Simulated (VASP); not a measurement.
# B49N50 (a cell with a defect) in VASP: relaxation of the atoms with PBE

Aim: the relaxation of the atoms of B49N50 (a cell with a defect) with PBE.

All numbers are computed with VASP 6.6.1; they aren't measurements. Logs are shortened: lines on timing, memory, paths and dates and some standing lists are left out, and cuts for length are marked.

**1. The structure**

The cell holds a defect, 99 atoms: a = 12.560 Å, b = 12.560 Å, c = 6.660 Å, α = 90.00°, β = 90.00°, γ = 120.00°.

The cell was built by a generator and needn't be a form met in nature.

**2. Relaxation of the atoms, PBE, collinear spin, ferromagnetic start**

INCAR

```
SYSTEM = B49N50
PREC = Accurate
ENCUT = 420
EDIFF = 1E-5
ISMEAR = 0
SIGMA = 0.01
LREAL = Auto
LASPH = .True.
NELM = 100
ALGO = Normal
ISIF = 2
LWAVE = .False.
LCHARG = .False.
ISPIN = 2
MAGMOM = 0.66 0 0.66 0 0 0 0 0 0 0 0 0 0 0 0 0 0 0 0 0 0 0 0 0 0 0 0 0 0 0 0 0 0 0 0 0 0 0 0 0 0.66 0 0 0 0 0 0 0 0 0 0 0 0 0 0 0 0 0 0 0 0 0 0 0 0 0 0 0 0 0 0 0 0 0 0 0 0 0 0 0 0 0 0 0 0 0 0 0 0 0 0 0 0 0 0 0 0 0 0
LORBIT = 11
NUPDOWN = 2
GGA = PE
IBRION = 2
NSW = 40
EDIFFG = -0.01
NELECT = 398
ISYM = 0
NCORE = 4
```

KPOINTS

```
regular mesh
0
Gamma
  1 1 1
  0 0 0
```

POSCAR

```
B49N50
1.0
   12.5601500000      0.0000000000      0.0000000000
   -6.2800750000     10.8774089753      0.0000000000
    0.0000000000      0.0000000000      6.6600000000
N B
50 49
Direct
    0.1333333333      0.0666666667      0.2500000000
    0.0666666667      0.1333333333      0.7500000000
    0.1333333333      0.2666666667      0.2500000000
    0.0666666667      0.3333333333      0.7500000000
    0.1333333333      0.4666666667      0.2500000000
    0.0666666667      0.5333333333      0.7500000000
[... 91 lines left out ...]
    0.8666666667      0.9333333333      0.2500000000
    0.9333333333      0.8666666667      0.7500000000
```

Potentials or basis: VASP PAW PBE potentials, release 64 (N, B).

Started as:

```sh
> cat potpaw_PBE.64/N/POTCAR potpaw_PBE.64/B/POTCAR > POTCAR
> mpirun -np 8 vasp_gam > vasp.out
```

OUTCAR:

```text
SYSTEM = B49N50
   PREC = Accurate
   ENCUT = 420
   EDIFF = 1E-5
   ISMEAR = 0
   LREAL = Auto
   LASPH = .True.
   NELM = 100
   ISIF = 2
   ISPIN = 2
   LORBIT = 11
   NUPDOWN = 2
   GGA = PE
   IBRION = 2
   NSW = 40
   EDIFFG = -0.01
   NELECT = 398
   ISYM = 0

 ion  position               nearest neighbor table
   1  0.133  0.067  0.250-  58 1.45  60 1.45
   2  0.067  0.133  0.750-  51 1.45  53 1.45  91 1.45
   3  0.133  0.267  0.250-  52 1.45  62 1.45
   4  0.067  0.333  0.750-  53 1.45  55 1.45  93 1.45
   5  0.133  0.467  0.250-  54 1.45  52 1.45  64 1.45
   6  0.067  0.533  0.750-  55 1.45  57 1.45  95 1.45
   7  0.133  0.667  0.250-  56 1.45  54 1.45  66 1.45
   8  0.067  0.733  0.750-  57 1.45  59 1.45  97 1.45
   9  0.133  0.867  0.250-  58 1.45  56 1.45  68 1.45
[... 29 lines left out ...]
  39  0.733  0.867  0.250-  88 1.45  86 1.45  98 1.45
  40  0.667  0.933  0.750-  89 1.45  81 1.45  79 1.45
  41  0.933  0.067  0.250-  90 1.45  98 1.45
  42  0.867  0.133  0.750-  91 1.45  93 1.45  81 1.45
  43  0.933  0.267  0.250-  92 1.45  90 1.45  52 1.45
  44  0.867  0.333  0.750-  93 1.45  95 1.45  83 1.45
  45  0.933  0.467  0.250-  94 1.45  92 1.45  54 1.45
  46  0.867  0.533  0.750-  95 1.45  97 1.45  85 1.45
  47  0.933  0.667  0.250-  96 1.45  94 1.45  56 1.45
[... 50 lines left out ...]
  98  0.867  0.933  0.250-  49 1.45  41 1.45  39 1.45
  99  0.933  0.867  0.750-  50 1.45  48 1.45  10 1.45

IMPORTANT INFORMATION: All symmetrisations will be switched off!
NOSYMM: (Re-)initialisation of all symmetry stuff for point group C_1.

----------------------------------------------------------------------------------------

                                     Primitive cell

  volume of cell :     909.9018

  direct lattice vectors                    reciprocal lattice vectors
    12.560150000  0.000000000  0.000000000     0.079616884  0.045966829  0.000000000
    -6.280075000 10.877408975  0.000000000     0.000000000  0.091933658  0.000000000
     0.000000000  0.000000000  6.660000000     0.000000000  0.000000000  0.150150150

  length of vectors
    12.560150000 12.560150000  6.660000000     0.091933658  0.091933658  0.150150150

  position of ions in fractional coordinates (direct lattice)
     0.133333333  0.066666667  0.250000000
     0.066666667  0.133333333  0.750000000
     0.133333333  0.266666667  0.250000000
     0.066666667  0.333333333  0.750000000
     0.133333333  0.466666667  0.250000000
     0.066666667  0.533333333  0.750000000
[... 91 lines left out ...]
     0.866666667  0.933333333  0.250000000
     0.933333333  0.866666667  0.750000000

  ion indices of the primitive-cell ions
   primitive index   ion index
                 1           1
                 2           2
                 3           3
                 4           4
                 5           5
                 6           6
[... 91 lines left out ...]
                98          98
                99          99

----------------------------------------------------------------------------------------

 KPOINTS: regular mesh

Automatic generation of k-mesh.
 Grid dimensions read from file:
 generate k-points for:    1    1    1

 Generating k-lattice:

  Cartesian coordinates                     Fractional coordinates (reciprocal lattice)
     0.079616884  0.045966829  0.000000000     1.000000000  0.000000000  0.000000000
     0.000000000  0.091933658  0.000000000     0.000000000  1.000000000  0.000000000
     0.000000000  0.000000000  0.150150150     0.000000000  0.000000000  1.000000000

  Length of vectors
     0.091933658  0.091933658  0.150150150

  Shift w.r.t. Gamma in fractional coordinates (k-lattice)
     0.000000000  0.000000000  0.000000000

 Subroutine IBZKPT returns following result:
 ===========================================

 Found      1 irreducible k-points:

 Following reciprocal coordinates:
            Coordinates               Weight
  0.000000  0.000000  0.000000      1.000000
   k-points           NKPTS =      1   k-points in BZ     NKDIM =      1   number of bands    NBANDS=    250
   number of dos      NEDOS =    301   number of ions     NIONS =     99
   total plane-waves  NPLWV = 338688
   dimension x,y,z NGX =    84 NGY =   84 NGZ =   48
   dimension x,y,z NGXF=   168 NGYF=  168 NGZF=   96
   ions per type =              50  49
   NGX,Y,Z   is equivalent  to a cutoff of  11.12, 11.12, 11.98 a.u.
   NGXF,Y,Z  is equivalent  to a cutoff of  22.24, 22.24, 23.96 a.u.
 SYSTEM =  B49N50
   PREC   = accura    normal or accurate (medium, high low for compatibility)
   ISTART =      0    job   : 0-new  1-cont  2-samecut
   ICHARG =      2    charge: 1-file 2-atom 10-const
   ISPIN  =      2    spin polarized calculation?
   LNONCOLLINEAR =      F non collinear calculations
   LSORBIT =      F    spin-orbit coupling
   LASPH  =      T    aspherical Exc in radial PAW
   ENCUT  =  420.0 eV  30.87 Ry    5.56 a.u.  20.99 20.99 11.13*2*pi/ulx,y,z
   NELM   =    100;   NELMIN=  2; NELMDL= -5     # of ELM steps
   EDIFF  = 0.1E-04   stopping-criterion for ELM
   LREAL  =      T    real-space projection
   EDIFFG = -.1E-01   stopping-criterion for IOM
   NSW    =     40    number of steps for IOM
   IBRION =      2    ionic relax: 0-MD 1-quasi-New 2-CG
   NFREE  =      1    steps in history (QN), initial steepest desc. (CG)
   ISIF   =      2    stress and relaxation
   ISYM   =      0    0-nonsym 1-usesym 2-fastsym
   POTIM  = 0.5000    time-step for ionic-motion
   TEBEG  =    0.0;   TEEND  =   0.0 temperature during run
   PSTRESS=    0.0 pullay stress
   NELECT =     398.0000    total number of electrons
   NUPDOWN=       2.0000    fix difference up-down
   EMIN   =  10.00;   EMAX   =-10.00  energy-range for DOS
   EFERMI =   0.00;   METHOD = LEGACY
   ISMEAR =     0;   SIGMA  =   0.01  broadening in eV -4-tet -1-fermi 0-gaus
   EFERMI_NEDOS =   21; number of points for ismear=-14 and -15
   IALGO  =     38    algorithm
   IMIX   =      4    mixing-type and parameters
     AMIX     =   0.40;   BMIX     =  1.00
     AMIX_MAG =   1.60;   BMIX_MAG =  1.00
  volume/ion in A,a.u.               =       9.19        62.02
  Fermi-wavevector in a.u.,A,eV,Ry     =   1.242714  2.348388 21.011978  1.544337
  Thomas-Fermi vector in A             =   2.377056
   LORBIT       =     11    0 simple, 1 ext, 2 COOP (PROOUT), +10 PAW based schemes
   GGA     = PE    functional components
   LHFCALC =     F    Hartree Fock is set to
   AEXX    =    0.0000 exact exchange contribution
   IVDW    =     0    specifies the selected vdW correction
   LEPSILON=     F    determine dielectric tensor
   LRPA    =     F    only Hartree local field effects (RPA)
 conjugate gradient relaxation of ions
 spin polarized calculation
 Gauss-broadening in eV      SIGMA  =   0.01
  energy-cutoff  :      420.00
  volume of cell :      909.90
 maximum number of plane-waves:      8898
 NGX is ok and might be reduce to    84
   NGX = 41   NGY = 41   NGZ = 23

--------------------------------------- Ionic step        1  -------------------------------------------

 number of electron     398.0000088 magnetization       2.0000003

 Free energy of the ion-electron system (eV)
  ---------------------------------------------------
  ext. energy  EPLUGINS =         0.00000000
  ---------------------------------------------------
  free energy    TOTEN  =      -856.76280349 eV

  energy without entropy =     -856.76280349  energy(sigma->0) =     -856.76280349

------------------------ aborting loop because EDIFF is reached ----------------------------------------

  FORCE on cell =-STRESS in cart. coord.  units (eV):
  Direction    XX          YY          ZZ          XY          YZ          ZX
  --------------------------------------------------------------------------------------
  -------------------------------------------------------------------------------------
  Total       -6.5444463     -6.5442293     20.8335571     -0.0000657      0.0000005      0.0000006
  in kB      -11.5236214    -11.5232392     36.6842376     -0.0001156      0.0000010      0.0000010
  external PRESSURE =       4.5457923 kB  Pullay stress =       0.0000000 kB
[... 380 lines left out ...]
  FREE ENERGIE OF THE ION-ELECTRON SYSTEM (eV)
  ---------------------------------------------------
  free  energy   TOTEN  =      -857.1545592089 eV

  energy  without entropy=     -857.1545592089  energy(sigma->0) =     -857.15455921

[... ionic steps 4 to 15 ...]

--------------------------------------- Ionic step       16  -------------------------------------------

 number of electron     398.0000087 magnetization       1.9999999

------------------------ aborting loop because EDIFF is reached ----------------------------------------
[... 261 lines left out ...]
--------------------------------------- Ionic step       18  -------------------------------------------

 number of electron     398.0000087 magnetization       1.9999999

 Free energy of the ion-electron system (eV)
  ---------------------------------------------------
  ext. energy  EPLUGINS =         0.00000000
  ---------------------------------------------------
  free energy    TOTEN  =      -857.22989115 eV

  energy without entropy =     -857.22989115  energy(sigma->0) =     -857.22989115

 E-fermi :   2.5631     XC(G=0):  -9.9786

 val. band max:        2.6429319736   @ k =   0.0000   0.0000   0.0000
 cond. band min:       4.2375621699   @ k =   0.0000   0.0000   0.0000
 fundamental gap:      1.5946301963
 Fermi energy:         2.7348029848

 spin component 1

 k-point     1 :       0.0000    0.0000    0.0000
  band No.  band energies     occupation
      1     -15.6688      1.00000
      2     -15.3217      1.00000
      3     -14.9813      1.00000
      4     -14.9513      1.00000
      5     -14.9513      1.00000
      6     -14.8701      1.00000
[... 203 lines left out ...]
    210       7.4148      0.00000
    211       7.4310      0.00000
 Fermi energy:         2.5631402105

 spin component 2

 k-point     1 :       0.0000    0.0000    0.0000
  band No.  band energies     occupation
      1     -15.6649      1.00000
      2     -15.3080      1.00000
      3     -14.9805      1.00000
      4     -14.9482      1.00000
      5     -14.9482      1.00000
      6     -14.8641      1.00000
[... 203 lines left out ...]
    210       7.4143      0.00000
    211       7.4303      0.00000
 [bands above 211 left out]

------------------------ aborting loop because EDIFF is reached ----------------------------------------

  FORCE on cell =-STRESS in cart. coord.  units (eV):
  Direction    XX          YY          ZZ          XY          YZ          ZX
  --------------------------------------------------------------------------------------
  -------------------------------------------------------------------------------------
  Total       -1.0861985     -1.0884035     20.7689557     -0.0001451     -0.0000000     -0.0000000
  in kB       -1.9126049     -1.9164875     36.5704858     -0.0002556     -0.0000000     -0.0000000
  external PRESSURE =      10.9137978 kB  Pullay stress =       0.0000000 kB
[... 114 lines left out ...]
  FREE ENERGIE OF THE ION-ELECTRON SYSTEM (eV)
  ---------------------------------------------------
  free  energy   TOTEN  =      -857.2298911520 eV

  energy  without entropy=     -857.2298911520  energy(sigma->0) =     -857.22989115

 reached required accuracy - stopping structural energy minimisation

 total charge

# of ion       s       p       d       tot
------------------------------------------
    1        1.257   2.578   0.000   3.834
    2        1.233   2.768   0.000   4.001
    3        1.257   2.578   0.000   3.834
    4        1.232   2.764   0.000   3.995
    5        1.233   2.747   0.000   3.981
    6        1.231   2.761   0.000   3.992
[... 91 lines left out ...]
   98        0.746   1.440   0.000   2.186
   99        0.741   1.417   0.000   2.158
--------------------------------------------------
tot         98.066 207.107   0.000 305.173

 magnetization (x)

# of ion       s       p       d       tot
------------------------------------------
    1        0.039   0.394   0.000   0.433
    2       -0.000  -0.000   0.000  -0.000
    3        0.039   0.394   0.000   0.433
    4       -0.000  -0.000   0.000  -0.001
    5        0.003   0.025   0.000   0.029
    6        0.000  -0.000   0.000  -0.000
[... 91 lines left out ...]
   98        0.000   0.001   0.000   0.001
   99       -0.000  -0.000   0.000  -0.000
--------------------------------------------------
tot          0.145   1.404   0.000   1.549
```

Run time: 24 min. Hardware: 8 MPI ranks of AMD EPYC 7R43 (Zen 3), shared host; peak memory 0.22 GiB.

What came out:

```yaml
Free_energy: -857.2299 eV
Energy_gained_by_relaxing: 4.7 meV/atom
Ionic_steps: 18
Largest_force_after_relaxing: 0.008 eV/Å
Net_moment: 2.00 μB per cell
Site_moments: N +0.43, -0.00, +0.03, +0.01, +0.00; B +0.00, +0.01, -0.00 μB
Valence_electrons_inside_the_program's_atomic_spheres: N 3.83, 4.00, 3.98, 3.99; B 2.15, 2.19, 2.17, 2.16
```

Forces on the atoms (eV/Å):
```
N    0.001 -0.001  0.000
N    0.000  0.000  0.000
N    0.000  0.001  0.000
N   -0.002  0.001  0.000
N   -0.002  0.004  0.000
N   -0.003 -0.001  0.000
N   -0.007 -0.004  0.000
N   -0.003 -0.002  0.000
N    0.002 -0.003  0.000
N    0.000 -0.002  0.000
N    0.004 -0.001  0.000
N    0.001  0.001  0.000
N    0.001  0.000  0.000
N    0.002  0.001  0.000
N    0.002  0.004  0.000
N    0.000 -0.001  0.000
N    0.000  0.004  0.000
N   -0.002 -0.001  0.000
N    0.004 -0.002  0.000
N   -0.001  0.001  0.000
N    0.000  0.008  0.000
N    0.000  0.004  0.000
N    0.001  0.001  0.000
N    0.001  0.001  0.000
N    0.002  0.001  0.000
N    0.003 -0.001  0.000
N    0.007 -0.004  0.000
N    0.002 -0.001  0.000
N   -0.004 -0.002  0.000
N    0.000  0.003  0.000
N   -0.004 -0.001  0.000
N    0.000  0.004  0.000
N   -0.001  0.001  0.000
N    0.000  0.001  0.000
N    0.000  0.000  0.000
N    0.001 -0.001  0.000
N    0.000 -0.002  0.000
N    0.003 -0.002  0.000
N   -0.002 -0.003  0.000
N    0.001  0.001  0.000
N   -0.001 -0.001  0.000
N   -0.001  0.001  0.000
N   -0.001  0.000  0.000
N   -0.001  0.001  0.000
N   -0.002  0.001  0.000
N   -0.001 -0.001  0.000
N    0.000 -0.002  0.000
N    0.000 -0.001  0.000
N    0.000 -0.001  0.000
N    0.000 -0.002  0.000
B    0.000  0.000  0.000
B    0.002  0.002  0.000
B    0.000  0.000  0.000
B    0.006 -0.003  0.000
B    0.002  0.003  0.000
B    0.000  0.007  0.000
B    0.004  0.003  0.000
B    0.003  0.002  0.000
B    0.004  0.000  0.000
B    0.000 -0.003  0.000
B    0.002 -0.003  0.000
B   -0.002  0.002  0.000
B    0.000  0.000  0.000
B    0.000  0.003  0.000
B   -0.002  0.003  0.000
B    0.001  0.001  0.000
B    0.000  0.003  0.000
B    0.003 -0.002  0.000
B    0.003 -0.001  0.000
B   -0.006 -0.004  0.000
B    0.000 -0.005  0.000
B   -0.001 -0.001  0.000
B    0.000 -0.002  0.000
B   -0.006 -0.003  0.000
B   -0.001  0.001  0.000
B   -0.001  0.001  0.000
B   -0.004  0.003  0.000
B    0.000 -0.001  0.000
B   -0.003 -0.001  0.000
B    0.006 -0.004  0.000
B   -0.002 -0.003  0.000
B    0.000 -0.005  0.000
B    0.000 -0.002  0.000
B   -0.004  0.003  0.000
B    0.000  0.000  0.000
B    0.000  0.007  0.000
B   -0.002  0.001  0.000
B   -0.003 -0.002  0.000
B   -0.004  0.000  0.000
B    0.000 -0.003  0.000
B    0.000  0.000  0.000
B    0.001 -0.001  0.000
B    0.000  0.000  0.000
B    0.004  0.003  0.000
B    0.001  0.001  0.000
B    0.000  0.001  0.000
B    0.002  0.001  0.000
B   -0.003  0.002  0.000
B    0.000  0.000  0.000
```

The path:
```
step  energy change (eV)  largest force (eV/Å)  pressure (GPa)
   1              0.0000                2.3927            0.45
   2              2.2708                6.0495            2.48
   3             -0.3918                0.8695            0.73
   4             -0.3569                0.7877            1.10
   5             -0.4412                0.2823            0.88
   6             -0.4522                0.2099            1.02
   7             -0.4567                0.1439            0.97
   8             -0.4626                0.1105            1.04
   9             -0.4629                0.0991            1.03
  10             -0.4654                0.1262            1.07
  11             -0.4656                0.1028            1.07
  12             -0.4667                0.0557            1.09
  13             -0.4668                0.0554            1.08
  14             -0.4669                0.0348            1.10
  15             -0.4670                0.0198            1.09
  16             -0.4670                0.0190            1.09
  17             -0.4671                0.0124            1.09
  18             -0.4671                0.0079            1.09
```

Final structure:
```
CELL_PARAMETERS angstrom
12.56015 0.00000 0.00000
-6.28008 10.87741 0.00000
0.00000 0.00000 6.66000
ATOMIC_POSITIONS crystal
N 0.13699 0.06301 0.25000
N 0.06667 0.13333 0.75000
N 0.13699 0.27398 0.25000
N 0.06658 0.33333 0.75000
N 0.13356 0.46750 0.25000
N 0.06660 0.53331 0.75000
N 0.13355 0.66678 0.25000
N 0.06660 0.73329 0.75000
N 0.13356 0.86606 0.25000
N 0.06658 0.93325 0.75000
N 0.33394 0.06644 0.25000
N 0.26675 0.13342 0.75000
N 0.33446 0.26723 0.25000
N 0.26675 0.33333 0.75000
N 0.33394 0.46750 0.25000
N 0.26664 0.53328 0.75000
N 0.33345 0.66689 0.25000
N 0.26664 0.73332 0.75000
N 0.33345 0.86655 0.25000
N 0.26664 0.93336 0.75000
N 0.53322 0.06645 0.25000
N 0.46671 0.13340 0.75000
N 0.53359 0.26671 0.25000
N 0.46678 0.33339 0.75000
N 0.53358 0.46687 0.25000
N 0.46671 0.53331 0.75000
N 0.53322 0.66678 0.25000
N 0.46668 0.73332 0.75000
N 0.53311 0.86655 0.25000
N 0.46668 0.93336 0.75000
N 0.73250 0.06644 0.25000
N 0.66669 0.13340 0.75000
N 0.73312 0.26671 0.25000
N 0.66670 0.33339 0.75000
N 0.73333 0.46667 0.25000
N 0.66670 0.53330 0.75000
N 0.73312 0.66642 0.25000
N 0.66669 0.73329 0.75000
N 0.73250 0.86606 0.25000
N 0.66672 0.93336 0.75000
N 0.92602 0.06301 0.25000
N 0.86667 0.13342 0.75000
N 0.93277 0.26723 0.25000
N 0.86661 0.33339 0.75000
N 0.93329 0.46687 0.25000
N 0.86661 0.53330 0.75000
N 0.93329 0.66642 0.25000
N 0.86661 0.73322 0.75000
N 0.93277 0.86554 0.25000
N 0.86667 0.93325 0.75000
B 0.13306 0.06693 0.75000
B 0.06634 0.33172 0.25000
B 0.13306 0.26613 0.75000
B 0.06676 0.53329 0.25000
B 0.13314 0.46624 0.75000
B 0.06677 0.73348 0.25000
B 0.13319 0.66660 0.75000
B 0.06634 0.93461 0.25000
B 0.13314 0.86689 0.75000
B 0.26539 0.13367 0.25000
B 0.33310 0.06687 0.75000
B 0.26539 0.33172 0.25000
B 0.33304 0.26652 0.75000
B 0.26656 0.53313 0.25000
B 0.33310 0.46624 0.75000
B 0.26679 0.73339 0.25000
B 0.33324 0.66647 0.75000
B 0.26656 0.93344 0.25000
B 0.33323 0.86676 0.75000
B 0.46652 0.13324 0.25000
B 0.53340 0.06680 0.75000
B 0.46639 0.33320 0.25000
B 0.53328 0.26672 0.75000
B 0.46652 0.53329 0.25000
B 0.53328 0.46656 0.75000
B 0.46661 0.73339 0.25000
B 0.53340 0.66660 0.75000
B 0.46661 0.93322 0.25000
B 0.53353 0.86676 0.75000
B 0.66671 0.13324 0.25000
B 0.73376 0.06687 0.75000
B 0.66662 0.33323 0.25000
B 0.73344 0.26672 0.75000
B 0.66661 0.53338 0.25000
B 0.73333 0.46666 0.75000
B 0.66671 0.73348 0.25000
B 0.73344 0.66672 0.75000
B 0.66688 0.93344 0.25000
B 0.73376 0.86689 0.75000
B 0.86828 0.13367 0.25000
B 0.93387 0.06693 0.75000
B 0.86680 0.33320 0.25000
B 0.93348 0.26652 0.75000
B 0.86677 0.53338 0.25000
B 0.93328 0.46656 0.75000
B 0.86680 0.73361 0.25000
B 0.93328 0.66672 0.75000
B 0.86828 0.93461 0.25000
B 0.93348 0.86696 0.75000
```

Caveat: the cell carries a net charge on a neutralising background, which shifts energy and pressure; the cell is charged against a uniform background, so pressure and absolute levels hang on convention; the cutoff is under 1.25 times the usual one of these potentials, so pressure, stress and relaxed cells hold a basis-set (Pulay) error; the total moment is fixed, so each spin has its own Fermi level.
